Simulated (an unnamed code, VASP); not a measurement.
## CdS2: VASP beside the unnamed code

```
Cd S
1.0
     3.58518   -2.09895   -0.31657
     3.58518    2.09895   -0.31657
    -1.50270    0.00000    9.55105
Cd S
2 4
Cartesian
  3.2095 -1.0478 2.0712
  2.4582 1.0478 6.8467
  1.9022 1.0500 0.8867
  4.5168 1.0500 3.2557
  3.7654 -1.0500 8.0312
  1.1509 -1.0500 5.6622
```

Alike in both runs: functional PBE; k mesh 10 × 10 × 4; occupations gaussian, width 0.02 eV; no spin polarisation.

The unnamed code relaxed the structure, and its values are those at the end. VASP's run is a single point on that final structure, the one shown.

|  | VASP | unnamed code |
| --- | --- | --- |
| version | VASP 6.6.1 | unnamed code |
| potentials or method | VASP PAW PBE potentials, release 64 (Cd, S) | scalar-relativistic, plane waves, PAW |
| plane-wave cutoff (eV) | 520 | 420 |
| valence electrons in the cell | 48 | 64 |

```tsv
	VASP	unnamed code	unnamed code less VASP
gap on the k mesh at the Fermi level (eV)	none	none	-
pressure (GPa)	0.0	0.0	-0.04
rms of the force components (eV/Å)	0.057	0.002	-0.0543
```

A gap of «none» marks a metal or a gap that the smearing closes. The two sets of potentials don't hold the same shells in valence.
